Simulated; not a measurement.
# Thickness series of a Cu/hBN/Cu junction, part 3 of 6

Aim: the conductance of Cu/hBN/Cu junctions as the barrier thickens. Both electrodes are Cu fcc(111); the barrier is hBN sheets (three sheets in the relaxed core). In the first transport cell, after relaxation, the nearest pair of electrode and barrier is Cu–N at 2.96 Å, along the normal, too long for a bond, at the lower face and Cu–N at 2.94 Å, along the normal, too long for a bond, at the upper one. A gap without bonds adds to the barrier. All share a net of side 2.567 Å, which strains the lower electrode by +0.0 % and the barrier by +2.3 %, against typed lattice constants near PBE's. The first steps treat the bulk electrodes alone.

PBE+D3(BJ) DFT, plane waves, PAW files (the session's first sound run).

So far. Step 3 (Relaxing the interfaces): The largest force component on a free atom ends at 0.023 eV/Å. The work functions of the outer faces are 4.75 and 4.75 eV.

## (4) T(E) of the junction

This step: PBE DFT, plane waves, PAW files; ballistic transmission by layer matching between semi-infinite leads.

System of this step: Cu/hBN/Cu. The cell holds 22 atoms: 16 Cu, 3 B and 3 N. Its edges and angles: a = 2.567 Å, b = 2.567 Å, c = 54.986 Å, α = 90.0°, β = 90.0°, γ = 120.0°. Regions: left electrode, 8 atoms (8 Cu); barrier, 6 atoms (3 B and 3 N); right electrode, 8 atoms (8 Cu). Vacuum lies along c.

The relaxed core is set between ideal electrode layers (this cell holds 3 atomic planes between the electrodes; where that differs from the relaxed slab, whole periods were copied in or cut out without a new relaxation), which the solver continues as semi-infinite leads. A wide energy window on a coarse mesh (18×18) shows where the Fermi level lies against the barrier's bands; the projected density of states shows how far the metals' states reach in.

File input.yaml:

```yaml
crystal:
  lattice:
    - [2.567, 0.0, 0.0]
    - [-1.2835, 2.2230872115, 0.0]
    - [0.0, 0.0, 54.985674541]
  atoms:
    - { symbol: Cu, position: [0.66666667, 0.33333333, 0.1273058857] }
    - { symbol: Cu, position: [0.0, 0.0, 0.1642328985] }
    - { symbol: Cu, position: [0.33333333, 0.66666667, 0.2011599113] }
    - { symbol: Cu, position: [0.66666667, 0.33333333, 0.238086924] }
    - { symbol: Cu, position: [0.0, 0.0, 0.2750139368] }
    - { symbol: Cu, position: [0.33333333, 0.66666667, 0.3119409495] }
    - { symbol: Cu, position: [0.66666667, 0.33333333, 0.3488679623] }
    - { symbol: Cu, position: [0.0, 0.0, 0.3856601799] }
    - { symbol: B, position: [0.66666667, 0.33333333, 0.439191035] }
    - { symbol: "N", position: [0.0, 0.0, 0.4394822648] }
    - { symbol: "N", position: [0.66666667, 0.33333333, 0.5004026582] }
    - { symbol: B, position: [0.0, 0.0, 0.5003973003] }
    - { symbol: B, position: [0.66666667, 0.33333333, 0.5610953587] }
    - { symbol: "N", position: [0.0, 0.0, 0.5607968879] }
    - { symbol: Cu, position: [0.0, 0.0, 0.6143487429] }
    - { symbol: Cu, position: [0.33333333, 0.66666667, 0.6511320377] }
    - { symbol: Cu, position: [0.66666667, 0.33333333, 0.6880590505] }
    - { symbol: Cu, position: [0.0, 0.0, 0.7249860632] }
    - { symbol: Cu, position: [0.33333333, 0.66666667, 0.761913076] }
    - { symbol: Cu, position: [0.66666667, 0.33333333, 0.7988400887] }
    - { symbol: Cu, position: [0.0, 0.0, 0.8357671015] }
    - { symbol: Cu, position: [0.33333333, 0.66666667, 0.8726941143] }
kpoints:
  mp_grid: { grid: [12, 12, 1] }
scf:
  occupations: { method: fermi_dirac, width: 0.1 }
  max_iter: 150
hamiltonian:
  xc: pbe
output:
  transmission:
    kmesh: [18, 18]
    e_range: [-2, 3]
    de: 0.1
    leads: [[3, 4], [18, 19]]
  dos: { projected: true, e_range: [-6, 5], de: 0.05 }
  write_potential: true
  write_density: true
  volumetric_format: npy
  elf: true
```

Run with:

```sh
dft run input.yaml --threads 4 --pin off --max-ram 12288MiB --backend cpu --events-out ev --progress --plain --runs-dir out
```

Numbers of over 12 decimals in the logs are rounded to 6 here.

Output:

```text
[...]
Crystal: 22 atoms, lattice volume = 313.785 Å³
Basis set: ecut = 420 eV, 6297 PW (Γ)
Bands: 197, of which v1, the nominal top of the filled ones, is band 164 counted from 1 (163 counted from 0)
Symmetry: 6 space group operations
[...]
k-points: 19 of 144 (time reversal used)
[...]
SCF iter   1: F=—  HF=-107627.880978 eV  |F-HF|=—  |Δ(HF+E_count)|=         —  Δρ=5.90e-3  dr2=2.78e0  ethr=1.77e-3  ⟨swp⟩=6.1  Hψ=14107  notcnv=0  defer=163
[...]
SCF iter  11: F=-107627.850450 eV  HF=-107627.850450 eV  |F-HF|=3.65e-8  |Δ(HF+E_count)|=   4.42e-8  Δρ=3.02e-6  dr2=4.70e-8  ethr=3.05e-11  ⟨swp⟩=10.7  Hψ=14647  notcnv=0
SCF 1 converged in 11 iterations: F = -107627.850450 eV  dr2 = 4.70e-8
[...]
transmission: 163 of 1591 steps passed
transmission: 319 of 1591 steps passed
[...]
transmission: 1591 of 1591 steps passed
WARN: The output density's exchange-correlation potential varies sharply where the density is thin. Do not read a vacuum level from v_tot or v_xc, or from such a field of the output density. On a cell that repeats whose density bears no net charge and no dipole along the vacuum's axis use v_es (v_loc + v_h of the components); under efield.dipole_correction with no amplitude use v_es + v_field, which holds any externa [...]
SCF converged after 11 iterations
Free energy (F): -107627.850450 eV
[...]
Internal energy: -107627.646274 eV  (E = F + TS)
E sigma→0 (E₀):  -107627.748362 eV
Entropy (-TS):   -0.204175 eV (-9.281 meV/atom)
Fermi energy:    10.338988 eV
[...]
--- Band table (eV; the first three rows and the last of 19) ---
  k-point 0: bands = [... 160 lower, 8.5531, 8.5531, 8.6922, 8.6922, 8.6928, 8.6928, 8.7534, 8.7534, ... 29 higher]
  k-point 1: bands = [... 160 lower, 8.5569, 8.5577, 8.6973, 8.6980, 8.7507, 8.7554, 8.7591, 8.7593, ... 29 higher]
  k-point 2: bands = [... 160 lower, 8.7099, 8.7104, 8.7221, 8.7259, 8.7743, 8.7745, 9.2572, 9.2620, ... 29 higher]
  k-point 18: bands = [... 160 lower, 13.4639, 13.4648, 13.4669, 13.4865, 13.4915, 13.6350, 13.6351, 13.6393, ... 29 higher]
--- Transmission ---
  basis      : 55 plane waves across, 43 finite elements along
  points     : 37, standing for a mesh of 18 x 18
  energies   : 51 from -2.000000 to 3.000000 eV about the Fermi level, 0.100000 eV apart; the leads are filled to 0.000000 eV, and channels, transmission and decay are at 0.000000 eV
  crystal 0  : Cu1, at the sites [3, 4], period 2.0305 Å, over 16.24 Å; its Hamiltonian steps by up to 20.1 meV
    offset         : up to 0.0000 Å between an atom of the period and one for which it stands
    channels       : 8.240741e-1 a spin
    conductance    : none, the energies end too early or step too widely for 300 K: set another output.transmission.e_range or a lower de, or, where they end at an eighth of basis.ecutwfc, a higher one
    slowest decay  : 0.1229 /Å at (0.0556, 0.0000)
[...]
channels       : 8.240741e-1 a spin
[...]
slowest decay  : 0.1229 /Å at (0.0556, 0.0000)
  junction   : crystal 0 to crystal 1, 14.81 to 39.55 Å
    transmission   : 1.767291e-4 a spin
[...]
```

Elapsed: 1.9 min, on 4 threads of Arm Neoverse V1, shared host; peak memory 2.2 GiB; 7.3 min of CPU time.

The column dr2 measures how far the density is from self-consistency, as an energy; F and HF (Harris–Foulkes) agree once it is small.

Numbers from this step:

- free energy: -107627.8504 eV
- Fermi energy: 10.34 eV
- level to which the leads are filled: 0 eV from the Fermi level
- transmission at the Fermi level (a spin, zone mean): 1.77e-4
- channels of the lower lead: 0.8241
- channels of the upper lead: 0.8241
- potential step in the lower lead: 20.1 meV
- potential step in the upper lead: 18.1 meV

One spin. Table of transmission, zone mean by energy, zero at the Fermi level:

```tsv
energy (eV)	transmission, zone mean
-2.00	7.4e-4
-1.80	7.0e-4
-1.70	8.7e-4
-1.50	2.2e-4
-1.30	1.6e-4
-1.10	1.5e-4
-1.00	1.4e-4
-0.80	1.4e-4
-0.60	1.5e-4
-0.40	1.5e-4
-0.30	1.5e-4
-0.10	1.7e-4
0.00	1.8e-4
0.10	1.8e-4
0.20	1.7e-4
0.40	1.8e-4
0.60	2.1e-4
0.80	2.8e-4
0.90	3.3e-4
1.10	3.4e-4
1.30	5.9e-4
1.40	6.8e-4
1.60	0.00156
1.80	0.0134
2.00	0.0116
2.10	0.0216
2.30	0.107
2.50	0.119
2.60	0.166
2.70	0.139
2.80	0.127
3.00	0.157
```

One spin. Open channels, zone mean against energy, zero at the Fermi level:

```tsv
energy (eV)	lower lead	upper lead
-2.00	1.63	1.70
-1.80	1.98	1.94
-1.70	2.13	2.15
-1.50	0.781	0.781
-1.30	0.577	0.577
-1.10	0.623	0.623
-1.00	0.679	0.679
-0.80	0.713	0.713
-0.60	0.75	0.75
-0.40	0.824	0.824
-0.30	0.806	0.806
-0.10	0.824	0.824
0.00	0.824	0.824
0.10	0.824	0.824
0.20	0.824	0.824
0.40	0.843	0.843
0.60	0.880	0.880
0.80	0.880	0.880
0.90	0.880	0.880
1.10	0.843	0.843
1.30	0.843	0.843
1.40	0.824	0.824
1.60	0.833	0.833
1.80	0.870	0.870
2.00	0.815	0.815
2.10	0.778	0.778
2.30	0.759	0.759
2.50	0.741	0.741
2.70	0.722	0.722
2.80	0.685	0.685
3.00	0.685	0.685
```

Transmission over k1 and k2. At 0.0000 eV from the Fermi level.

Ten even steps from '0' (0.00 × 1e-3) to '9' (1.66 × 1e-3):
```
000000000000000000
000000000000000000
000000000000000000
000001111000000000
000011222110000000
000012466421000000
000012699962100000
000012690096210000
000001490009410000
000001269009621000
000000126999621000
000000012466421000
000000001122211000
000000000011110000
000000000000000000
000000000000000000
000000000000000000
000000000000000000
```
Columns: k1 (b1) from -0.5 to 0.444; rows upwards: k2 (b2) from -0.5 to 0.444.

Open channels of the lower lead over k1 and k2. At 0.0000 eV from the Fermi level.

Ten even steps from '_' (0.00) to '@' (1.00):
```
@@@@@@@@@@@@@@@@@@@@@@@@__________@@
@@@@@@@@@@@@@@@@@@@@@@@@____________
@@@@@@@@@@@@@@@@@@@@@@@@@@__________
@@@@@@@@@@@@@@@@@@@@@@@@@@@@________
@@@@@@@@@@@@@@@@@@@@@@@@@@@@@@______
@@@@@@@@@@@@@@@@@@@@@@@@@@@@@@@@____
@@@@@@@@@@@@@@@@@@@@@@@@@@@@@@@@@@@@
@@@@@@@@@@@@@@@@____@@@@@@@@@@@@@@@@
@@@@@@@@@@@@@@@@______@@@@@@@@@@@@@@
@@@@@@@@@@@@@@@@@@____@@@@@@@@@@@@@@
@@@@@@@@@@@@@@@@@@@@@@@@@@@@@@@@@@@@
@@____@@@@@@@@@@@@@@@@@@@@@@@@@@@@@@
@@______@@@@@@@@@@@@@@@@@@@@@@@@@@@@
@@________@@@@@@@@@@@@@@@@@@@@@@@@@@
@@__________@@@@@@@@@@@@@@@@@@@@@@@@
@@____________@@@@@@@@@@@@@@@@@@@@@@
@@@@__________@@@@@@@@@@@@@@@@@@@@@@
@@@@@@@@@@@@@@@@@@@@@@@@@@@@@@@@@@@@
```
Columns: k1 (b1) from -0.5 to 0.444; rows upwards: k2 (b2) from -0.5 to 0.444.

Projected DOS an atom over height of the atomic layer and energy from the Fermi level. Layers: Cu Cu Cu Cu Cu Cu Cu Cu BN BN BN Cu Cu Cu Cu Cu Cu Cu Cu; projections on atoms miss part of the total, and the computed bands can run out at the top of the range; a column is the mean of 2 neighbouring layers, the last of those left over.

Values in states/eV, 22 rows by 10 columns, each cell a mean:
```
0.10 0.13 0.12 0.11 0.17 0.13 0.12 0.12 0.13 0.09
0.08 0.14 0.14 0.09 0.15 0.10 0.12 0.16 0.12 0.06
0.05 0.07 0.07 0.06 0.17 0.11 0.06 0.06 0.06 0.05
0.05 0.07 0.07 0.07 0.25 0.16 0.07 0.07 0.06 0.05
0.08 0.08 0.08 0.09 0.25 0.16 0.08 0.08 0.08 0.08
0.13 0.11 0.11 0.11 0.21 0.14 0.12 0.10 0.13 0.13
0.14 0.11 0.11 0.12 0.11 0.12 0.12 0.11 0.13 0.13
0.19 0.17 0.17 0.18 0.06 0.13 0.18 0.17 0.18 0.19
0.22 0.19 0.19 0.21 0.02 0.12 0.20 0.20 0.20 0.22
0.25 0.22 0.22 0.24 0.01 0.13 0.23 0.22 0.23 0.26
0.29 0.27 0.27 0.28 0.01 0.15 0.27 0.27 0.27 0.31
0.33 0.32 0.32 0.31 0.00 0.16 0.31 0.32 0.31 0.37
0.81 0.57 0.53 0.56 0.00 0.29 0.54 0.54 0.62 0.96
4.66 3.83 3.85 4.47 0.03 2.31 4.11 3.82 4.07 5.03
3.30 3.32 3.34 3.32 0.02 1.97 3.07 3.29 3.04 3.88
4.11 3.06 3.03 4.02 0.20 2.45 3.16 3.04 3.22 4.85
2.42 3.29 3.29 2.66 0.30 1.34 3.07 3.31 3.02 2.07
1.87 1.98 2.01 1.92 0.32 1.05 2.03 2.04 2.03 1.61
1.64 2.07 2.07 1.73 0.40 0.81 2.16 2.04 2.16 1.06
0.87 1.14 1.13 0.93 0.35 0.51 1.17 1.15 1.17 0.53
0.45 0.62 0.63 0.48 0.49 0.42 0.59 0.64 0.57 0.36
0.21 0.28 0.28 0.22 0.40 0.30 0.26 0.29 0.25 0.18
```
Columns: height of the atomic layer (Å) from 8.02 to 48.0 (not evenly spaced); rows upwards: energy from the Fermi level (eV) from -6 to 5.

ELF in the ca plane at fractional y = 0.000, with atoms of Cu and N and B within 0.2 Å of it. It is the smooth field of the valence electrons, not physical close to the nuclei.

Ten even steps from '0' (0.02) to '9' (0.86), each cell a mean:
```
47521322222222222574210487479610132123200488
23212211122111221232110379998510146776300279
11122111122111122111110157875200157887400146
22222112122121122222210023432100157776400023
21122111122111122222210135664100157886400035
12212211122111121222110269997400157886300268
35422222222222222463110388688610144344300379
59721332222223322696210486159720121002200488
```
Columns run along c (16.0 Å, from fractional 0.27 to 0.56 of the cell), rows up along a (2.6 Å). Atoms in or near the plane, at fractional coordinates: Cu at (0.28, 0.00), Cu at (0.39, 0.00), N at (0.44, 0.00), B at (0.50, 0.00).

Electrostatic potential energy in the ca plane at fractional y = 0.000, with atoms of Cu and N and B within 0.2 Å of it. With pseudopotentials it is smooth inside the atoms' cores, unlike the true potential.

Ten even steps from '0' (-45 eV) to '9' (13 eV), each cell a mean:
```
04999997202799998202799961005899999999998500
47999998646899999646999984237998899998899732
88999999888999999888999998789987689987789987
78999999888999999878999999999986579975689999
88999999888999999878999999889986679976689988
68999998767999999767999986458998899988899854
15999997314899998413899962015999999999999510
03899996101799997101799950004899999999998400
```
Columns run along c (16.0 Å, from fractional 0.44 to 0.73 of the cell; values clipped at the 3rd and 97th percentile), rows up along a (2.6 Å). Atoms in or near the plane, at fractional coordinates: B at (0.50, 0.00), N at (0.56, 0.00), Cu at (0.61, 0.00), Cu at (0.72, 0.00).

Valence density in the ca plane at fractional y = 0.000, with atoms of Cu and N and B within 0.2 Å of it. It is the smooth field of the valence electrons, not physical close to the nuclei.

Values in e/Å³, 5 rows by 16 columns, each cell a mean:
```
 0  0  0  0  2 14  0  1  2  0  0  1  0  0  2  1
 0  1  0  1  0  1  0  0  1  0  0  1  0  0  1  1
 0  1  0  1  0  0  0  0  0  0  0  1  0  0  0  0
 0  0  0  0  1  3  0  0  1  0  0  1  0  0  1  1
 0  0  0  0  3 27  0  1  3  0  0  0  0  0  2  2
```
Columns run along c (16.0 Å, from fractional 0.29 to 0.58 of the cell), rows up along a (2.6 Å). Atoms in or near the plane, at fractional coordinates: Cu at (0.39, 0.00), N at (0.44, 0.00), B at (0.50, 0.00), N at (0.56, 0.00).

At the Fermi level the transmission is 1.8e-4, as a zone mean for one spin on this coarse mesh. At the Fermi level the layers of this cell's barrier hold from 0.0014 to 0.018 states an eV and atom. In the worse lead the potential repeats within 20 meV, which the program lets pass.

(Continued in part 4 of 6.)

[Logs are printed without paths, hosts, clocks, repeated set-up lines and the standing remarks that a program may print on its own settings, such as how far it seeks lower states.]

[Hosts, paths, dates, database ids (printed as entryN), source tags and the programs' standing remarks are cut or masked in the printed files.]
